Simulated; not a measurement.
# NiO (P-6m2): notebook

One crystal, NiO, is run at these levels: r2SCAN+U, LDA+U; tasks: single point.

All numbers are computed with an electronic-structure code; they aren't measurements. Logs are shortened: lines on timing, memory, paths and dates and some standing lists are left out, and cuts for length are marked.

### 1 The structure

It takes space group P-6m2 (No. 187, hexagonal). The conventional cell has a = 2.783 Å, b = 2.783 Å, c = 2.716 Å, α = 90.00°, β = 90.00°, γ = 120.00°. Around Ni (site symmetry -6m2) lie 6 O at 2.10 Å. Around O (site symmetry -6m2) lie 6 Ni at 2.10 Å.

Measurements of this composition are mostly on another form, of space group No. 225.

### 2 Single point, r2SCAN+U, collinear spin, ferromagnetic start

Contents of input.yaml:

```yaml
crystal:
  lattice:
    - [2.78306079, 0.0, 0.0]
    - [-1.39153039, 2.41020134, 0.0]
    - [0.0, 0.0, 2.71612944]
  atoms:
    - { symbol: Ni, position: [0.0, 0.0, 0.0], spin: 4.0 }
    - { symbol: O, position: [0.6666666667, 0.3333333333, 0.5] }
hamiltonian:
  xc: r2scan
  pseudopotentials: { kind: paw }
  hubbard: { sites: [{ species: Ni, l: d, u_eff: 2.0 }] }
magnetization:
  spin_polarized: true
  initial_magnetization: 4.0
  spin_locking: { lock_magnetization: hard }
kpoints:
  mp_grid: { grid: [8, 8, 7] }
scf:
  occupations: { method: gaussian, width: 0.05 }
output:
  forces: true
  stress: true
  eigenvalues: true
```

Potentials or basis: built-in PAW.

The run is started by

```console
dft run input.yaml --threads 2 --pin off --max-ram 5632MiB --backend cpu --events-out ev --progress --plain --runs-dir out
```

Log:

```text
Warning: where an SCF of this run starts from atoms to list the orders of its open shells, Ni (site 0, from 0) starts with 2.00 μB on its 3d shell, in the place of the 4.00 μB that the deck gives it: its open shells can hold no more by Hund's first rule. To start from spheres of the given moment, type scf.initial_density.shell_occupations: []
Warning: This run holds its total moment fixed (magnetization.spin_locking.lock_magnetization: hard) and mixes its density by anderson or broyden (scf.mixing.algorithm, typed or taken by auto). Slabs with a fixed moment have converged under broyden above another state at the same moment, at the default mixing steps and at smaller ones, and under scf.lower_state_search: standard, light or off a state that such a mixer converges on is not tested for a lower one by that SCF's own steps. That does not show the result to be wrong. Run the deck again under scf.mixing.algorithm: msr1 (scf.max_iter of 400 or more; without the keys that msr1 refuses, which its refusal names) and compare the two as scf.mixing.restart in the input reference says. Such a run need not converge: where no other run does, the state stands unchecked
Warning: output.stress: scf.convergence.dr2_threshold = 1e-7 eV (the SCF's general default) is looser than the 2e-10 eV advised for a printed stress (1e-10 eV for each atom of the cell: 2). What an SCF threshold leaves in a stress goes as its square root, and in the free energy as the threshold itself, and one threshold admits the most on a small cell: of the crystals measured, under no hybrid functional and no lock of the moments, on runs that ended without the residual-converged pass, on stresses that held no estimate of that error, the worst erred by over 100 MPa in a component at 1e-7 eV an atom and by under 5 at 1e-10. Set scf.convergence.dr2_threshold to 2e-10 eV or tighter. The threshold is an SCF's pass mark: one that does not reach it within its budget of iterations ends unconverged, or closes short of it on a stop that the run arms, and scf.convergence.dr2_threshold's page says what that costs each kind of run
Warning: RAYON_NUM_THREADS=2 ignored (pool sized by the plan → 2); use --threads N
Ni: projections on atomic orbitals take those of the free atom [Ne] 3s2 3p6 3d8 4s2, of charge +0.00 (hamiltonian.pseudopotentials.projection_atoms); the dataset's partial waves leave at most 1.6e-6 of an orbital's norm unspanned inside its sphere
O: projections on atomic orbitals take those of the free atom [He] 2s2 2p4, of charge +0.00 (hamiltonian.pseudopotentials.projection_atoms); the dataset's partial waves leave at most 1.9e-8 of an orbital's norm unspanned inside its sphere
Engine: dft, aarch64-unknown-linux-gnu
Pseudopotentials: kind: paw
Pseudopotential: Ni, paw, valence charge 18, recommended cutoff 500 eV (meta_gga), Ni.paw
Pseudopotential: O, paw, valence charge 6, recommended cutoff 500 eV (meta_gga), O.paw
Functional definition: r2SCAN
  parameter k0 = 0.174
  parameter k1 = 0.065
  parameter a1 = 4.9479
  exchange = r2scan_x(k0 = k0, k1 = k1, a1 = a1)
  correlation = r2scan_c
Crystal: 2 atoms, lattice volume = 18.219 Å³
Basis set: ecut = 500 eV, 441 PW (Γ), exchange–correlation on 96×96×80 points (64 copies of the dense FFT grid, shifted against one another)
Bands: 18, of which v1, the nominal top of the filled ones, is band 12 counted from 1 (11 counted from 0)
Symmetry: 12 space group operations
Space group: P-6m2 (ITA 187), of the structure as read, at distance tolerance 2.6e-5 Å
Magnetic group: BNS 187.209 (UNI 1439), of the structure as read, at distance tolerance 2.6e-5 Å
k-points: 40 of 448 (time reversal used)
Non-local potential: Ni, projectors of the file, l = 0: 3, l = 1: 2, l = 2: 3, l = 3: 1
Non-local potential: O, projectors of the file, l = 0: 2, l = 1: 2, l = 2: 1
PAW form: soft (Blöchl's): semilocal exchange-correlation on the pseudo side does not see the compensation charge
PAW frozen core: Ni, regenerated for the run's functional (the file was generated under x = pbe(κ = 0.804, μ = 0.2195149727645171), c = pbe(β = 0.06672455060314922))
PAW frozen core: O, regenerated for the run's functional (the file was generated under x = pbe(κ = 0.804, μ = 0.2195149727645171), c = pbe(β = 0.06672455060314922))
PAW one-centre angular grid: Ni, 590 points (default); XC on 160 Gauss nodes
PAW one-centre angular grid: O, 302 points (default); XC on 160 Gauss nodes
[... 97 lines left out ...]
SCF converged after 2 iterations
Stability not told: the lowest value that the SCF's own minimisation read on its close, 1.5e-1 (residual 4.1e-4), is positive but too near zero to vouch for directions that it does not look along: no lower mode is shown, and none is ruled out
Magnetization: 4.0000 μB (14.0000 up, 10.0000 down)
Absolute magnetization: 4.0001 μB (∫|ρ↑−ρ↓|, with the PAW one-centre terms)
Spin contamination: 0.0099 ħ² per cell (⟨S²⟩ above its minimum at these occupations)
Per-site moments (μB) at R_I (Å): [(2.3535875172784864, 0.8678346032736205), (1.0299841409768071, 0.8678346032736205)]
Free energy (F): -6405.630551 eV
Harris-Foulkes:  -6405.630551 eV  (|F-HF|=4.29e-9)
Internal energy: -6405.630195 eV  (E = F + TS)
E sigma→0 (E₀):  -6405.630373 eV
Entropy (-TS):   -0.000356 eV (-0.178 meV/atom)
Fermi energy:    16.829408 (↑ 21.658203, ↓ 12.487671) eV
--- Per-component energies (eV) ---
  E_band       = -398.574061
  E_kinetic    = 448.703792
  E_local      = -3965.747611  (includes V_loc(G=0)·N_el)
  E_nonlocal   = 677.241564
  E_hartree    = 1611.568783
  E_xc         = -151.707540
  E_vxc        = -221.216973  (∫ρ·V_xc dr)
  E_hubbard    = 0.579639  (on-site DFT+U / exact-exchange correction)
  E_vhub       = -6.664003  (the Hubbard potential's part of the band-sum identity)
  E_paw        = -1790.182361  (= ΣΔE_a)
  E_vpaw       = -568.895494  (= ΣTr[D̂ρ^β])
  E_aug_tail   = 0.001095  (compensation charges beyond the density's cutoff)
  E_vtau       = 14.861581  (kinetic-family band-sum trace: ∫τ·v_τ [+ j·A + Jᵃ·Aᵃ] dr)
  E_ewald      = -3235.755545
  E_core_change = -0.332010  (= ΣΔE_core)
  E_smearing   = -0.000356  (= −TS)
  E_closure    = -0.000000  (closes the sum)
  Σ components = -6405.630551   (vs F -6405.630551, Δ=0.00e0)
--- Forces (eV/Å), atoms counted from 1 ---
  atom   1  Ni    -0.28826898    -0.16643217    -0.00000000
  atom   2  O      0.28826314     0.16642880     0.00000000
  max |Σ_I F_I| component: 5.83e-6 eV/Å
--- Stress (GPa, compression-positive) ---
       43.851212       1.386422       0.000000
        1.386422      42.250310       0.000000
        0.000000       0.000000      76.337792
  P = ⅓ Tr σ = 54.1464 GPa (541.464 kbar)
--- Band table (eV; the first three rows and the last of 168) ---
  k-point 0 ↑: bands = ["-97.6193", "-56.6309", "-56.3234", "-56.2374", "-7.9906", "5.9078", "6.9245", "6.9424", "7.2873", "7.6317", "9.7819", "11.4714", "11.5574", "14.0319", "29.4357", "31.0752", "31.1435", "33.1725"]
  k-point 1 ↑: bands = ["-97.6188", "-56.6303", "-56.3228", "-56.2443", "-7.8160", "5.9569", "6.6774", "6.9531", "7.1643", "7.5719", "9.0312", "11.5149", "11.5691", "15.1996", "28.0307", "31.5739", "31.6405", "34.1023"]
  k-point 2 ↑: bands = ["-97.6179", "-56.6292", "-56.3216", "-56.2598", "-7.3889", "5.3697", "6.2452", "6.8774", "6.9117", "7.5728", "8.7165", "11.5616", "11.5835", "17.2603", "25.2490", "33.0418", "33.0939", "36.3339"]
  k-point 83 ↓: bands = ["-93.6053", "-52.6513", "-52.5352", "-52.4413", "-3.9866", "8.1704", "8.5765", "9.5528", "10.2831", "10.5404", "13.8822", "14.7825", "15.3754", "21.1907", "26.4056", "28.8202", "30.3969", "31.6772"]
Occupation matrices written to <dir>
```

Wall time 2 min (2 threads of Arm Neoverse V2, shared host); peak memory 0.62 GiB.

Results:

| Property | Result |
| --- | --- |
| Free energy | -6405.6306 eV |
| Pressure | 54.1 GPa |
| Largest force | 0.333 eV/Å |
| Net moment | 4.00 μB per cell |
| Absolute moment | 4.00 μB per cell |
| Site moments | Ni +2.35; O +1.03 μB |

Forces in eV/Å, atoms in the order of the input:
```
Ni  -0.288 -0.166  0.000
O    0.288  0.166  0.000
```

Eigenvalues of the final occupation matrices:
```csv
site,spin,trace,eigenvalues
site 1,1,4.99,1.00 1.00 1.00 1.00 1.00
site 1,2,2.83,0.13 0.22 0.52 0.97 0.99
```

Caveat: the magnetic or orbital state may not be the lowest; the pressure on the cell as given is tens of GPa; the total moment is fixed, so each spin has its own Fermi level; a cell with one magnetic atom can't hold antiferromagnetic order, which such compounds often take; the PAW data sets come from PBE, with cores solved anew for the run's functional, which leaves a small shift of forces and pressure; the thresholds are loose for stress. The state reached can hang on the start; a lower one may exist.

(Continued in part 2 of 2.)
